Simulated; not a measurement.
**BeH2: stable or not**

The cell was found from a structure generator's guess, not taken from experiment.

All numbers below come from an electronic-structure code, DFT PBE, scalar-relativistic, plane waves, PAW. Plane waves to 420 eV, a 6×4×6 mesh through Γ for the 18-atom cell and 0.02 eV Gaussian smearing; no spin polarisation.

```cif
data_structure
_symmetry_space_group_name_H-M 'P 1'
_symmetry_Int_Tables_number 1
_cell_length_a 4.3133
_cell_length_b 7.6200
_cell_length_c 4.3148
_cell_angle_alpha 90.000
_cell_angle_beta 90.009
_cell_angle_gamma 90.000
_cell_volume 141.81
loop_
_atom_site_label
_atom_site_type_symbol
_atom_site_fract_x
_atom_site_fract_y
_atom_site_fract_z
_atom_site_occupancy
Be1 Be 0.97774 0.25001 0.01569 1
Be2 Be 0.97774 0.74999 0.01569 1
Be3 Be 0.30404 0.00000 0.73325 1
Be4 Be 0.65843 0.00000 0.20604 1
Be5 Be 0.26302 0.50000 0.33990 1
Be6 Be 0.79077 0.50000 0.69444 1
H1 H 0.12806 0.15633 0.76988 1
H2 H 0.83929 0.15338 0.26678 1
H3 H 0.22596 0.34314 0.16465 1
H4 H 0.72876 0.34723 0.87583 1
H5 H 0.12806 0.84367 0.76988 1
H6 H 0.83929 0.84662 0.26678 1
H7 H 0.22596 0.65686 0.16465 1
H8 H 0.72876 0.65277 0.87583 1
H9 H 0.59182 0.00000 0.88545 1
H10 H 0.38717 0.00000 0.40368 1
H11 H 0.59294 0.50000 0.42320 1
H12 H 0.11122 0.50000 0.62778 1
```

Energies over the elements count from the elements' standard structures at the same level (H₂ as a molecule), with no fitted energy shifts.

**Question.** These tests were run: energy against the elements; phonons at Γ. What do they show?

**Answer.**

| test | result |
| --- | --- |
| energy against the elements | −0.027 eV/atom |
| phonons at Γ | lowest optical mode 201 cm⁻¹ |

It fails none of these tests outright. Whether a mixture of other phases lies lower isn't tested here. Phonons away from Γ weren't computed. Undecided within the accuracy: energy against the elements.

With hydrogen, zero-point motion can shift formation energies by some tens of meV/atom. The run for the phonons used a 6×4×6 k mesh. Another cell of BeH2 relaxed alike, in Cc, lies 22 meV/atom lower, so this cell isn't the stable form at this level.

Wall-clock times, where recorded: PBE single point (18 atoms), 5.9 s; PBE cell relaxation (2 runs, 12 to 18 atoms), 24 to 74 s each; PBE phonon run, 14 min. They ran on one thread of Arm Neoverse V1 or Arm Neoverse V2. Launch command: `dft run input.yaml --threads 1 --pin off --max-ram 2560MiB --backend cpu --events-out ev --progress --plain --runs-dir out`. Each time covers all that its run computed. The hosts were shared, and the program was a development build.
